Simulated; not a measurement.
A relaxed cell of TiV2O6 is given with its symmetry left out. The cell was found from a structure generator's guess, not taken from experiment.

The calculation used an electronic-structure code, DFT PBE, scalar-relativistic, plane waves, PAW. Cutoff 420 eV, Γ-centred mesh, Gaussian smearing, collinear spin.

```
Ti V O
1.0
     4.94041   -2.79883    0.00000
     4.94041    2.79883    0.00000
    -0.01643    0.00000    6.24154
Ti V O
1 2 6
Direct
  0.50110 0.49890 0.50000
  0.00085 0.50193 0.83343
  0.49807 0.99915 0.16657
  0.20975 0.57947 0.67391
  0.21557 0.21960 0.00099
  0.57658 0.20285 0.33307
  0.42053 0.79025 0.32609
  0.78040 0.78443 0.99901
  0.79715 0.42342 0.66693
```

Energies over the elements count from the elements' standard structures at the same level (O₂ as a molecule), with no fitted energy shifts.

Problem. What space group does it have?

Solution. C2 (No. 5). Conventional cell: a = 9.881 Å, b = 5.598 Å, c = 6.242 Å, β = 90.2°. Ti is surrounded by 4 O at 1.83 Å; V is surrounded by 4 O at 1.77 Å; around O on its first site lie 1 V at 1.77 Å and 1 Ti at 1.83 Å; around O on its second site lie 2 V at 1.77 Å; 1 more site not described.

Problem. How far does it lie from the elements in energy?

Solution. −2.56 eV/atom. It lies below the elements, which doesn't yet make it stable against other compounds or structures.

Problem. Is it a metal?

Solution. Yes, bands cross the Fermi level on the 8×8×6 mesh.

Problem. Which magnetic moments does it keep?

Solution. 0.22 μB per atom net, the space between the atoms included; by site: Ti 0.2; V 0.7 (×2) μB.

The last run used collinear spin, an 8×8×6 mesh (in the run's order of axes) for its 9-atom cell and Gaussian smearing of 0.10 eV. In such compounds of Ti and V a zero gap at this level may well be an artefact, since no Hubbard U is applied. Another magnetic order may lie lower. A later test with randomly moved atoms came back to the same energy, though modes that don't fit the test's cell weren't probed.

Wall time of the runs with 9 atoms in the input, where recorded: PBE single point, 39 s; PBE cell relaxation (2 runs), 2.6 to 14 min each. They ran on 4 threads of Intel Xeon Platinum 8259CL (Skylake/Cascade Lake). Launch command: `dft run input.yaml --threads 4 --pin off --max-ram 8192MiB --backend cpu --events-out ev --progress --plain --runs-dir out`. This isn't a like-for-like benchmark. The hosts were shared, and the program was a development build.
